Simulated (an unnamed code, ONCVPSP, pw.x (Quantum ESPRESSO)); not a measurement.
**pw.x on bcc Ni: one setting changed**

Potential: optimised norm-conserving Vanderbilt (ONCV), ONCVPSP 4.0.1.1 (patched build), PBE; core [Ne], reference 3s2 3p6 3d8 4s1.75 4p0.25; waves: 3s+4s: rc 1.05 bohr, ncon 4, nbas 9, qcut 14.1 1/bohr, 2 projectors; 3p+4p: rc 1.50 bohr, ncon 4, nbas 7, qcut 10.7 1/bohr, 3 projectors, debl 2.4 Ha; 3d: rc 1.20 bohr, ncon 3, nbas 7, qcut 12.7 1/bohr, 1 projector; local part: polynomial inside 0.80 bohr (lpopt 2, dvloc0 0 Ha); core correction: Teter function, fcfact 2.5, rcfact 1.75.

The reference run (k-mesh 16³, cutoffs 170/680 Ry, Fermi–Dirac 0.01 Ry, mixing_beta 0.4, conv_thr 1e-9, no spin) gives 0.08 GPa at 10.983 Å³/atom, where all-electron LAPW gives -0.48 GPa. This run, with its own iteration cap, changes conv_thr to 1.0, a wrong or extreme entry chosen on purpose.

```
&control
  calculation='scf', prefix='x', pseudo_dir='./', outdir='./tmp', tstress=.true., disk_io='none'
/
&system
  ibrav=0, nat=1, ntyp=1, ecutwfc=170, ecutrho=680, nbnd=17,
  occupations='smearing', smearing='fd', degauss=0.01
/
&electrons
  conv_thr=1, mixing_beta=0.4, electron_maxstep=70
/
ATOMIC_SPECIES
Ni 1.0 Ni.UPF
CELL_PARAMETERS angstrom
  -1.40029756 1.40029756 1.40029756
  1.40029756 -1.40029756 1.40029756
  1.40029756 1.40029756 -1.40029756
ATOMIC_POSITIONS crystal
Ni 0.0000 0.0000 0.0000
K_POINTS automatic
16 16 16 0 0 0
```

```bash
pw.x < Ni.scf.in > Ni.scf.out
```

Task: How does the run end?

Result: It converges in 1 iterations; the free energy moves by +3.2 meV/atom and the pressure by +10.91 GPa. The result is not a property of the crystal.

```
Message from routine setup:
     using ibrav=0 with symmetry is DISCOURAGED, use correct ibrav instead
     lattice parameter (alat)  =       4.5833  a.u.
     unit-cell volume          =      74.1170 (a.u.)^3
     number of electrons       =        18.00
     number of Kohn-Sham states=           17
     kinetic-energy cutoff     =     170.0000  Ry
     charge density cutoff     =     680.0000  Ry
     scf convergence threshold =      1.0E+00
     Exchange-correlation= PBE
     number of k points=   145  Fermi-Dirac smearing, width (Ry)=  0.0100
     iteration #  1     ecut=   170.00 Ry     beta= 0.40
     the Fermi energy is    17.7031 ev
!    total energy              =    -343.57342318 Ry
     estimated scf accuracy    <       0.00175120 Ry
     smearing contrib. (-TS)   =      -0.00923513 Ry
     The total energy is F=E-TS. E is the sum of the following terms:
     one-electron contribution =    -178.58321407 Ry
     hartree contribution      =     101.78531380 Ry
     xc contribution           =     -43.97113853 Ry
     ewald contribution        =    -222.79514925 Ry
     convergence has been achieved in   1 iterations
          total   stress  (Ry/bohr**3)                   (kbar)     P=      109.92
     Message from routine punch:
     Nothing written, as per user request (disk_io='none')
```

The run took about 46 s on one core of a shared host (Neoverse-N1, 64 threads, 124 GiB, load 57).

The version of Quantum ESPRESSO was 7.5.
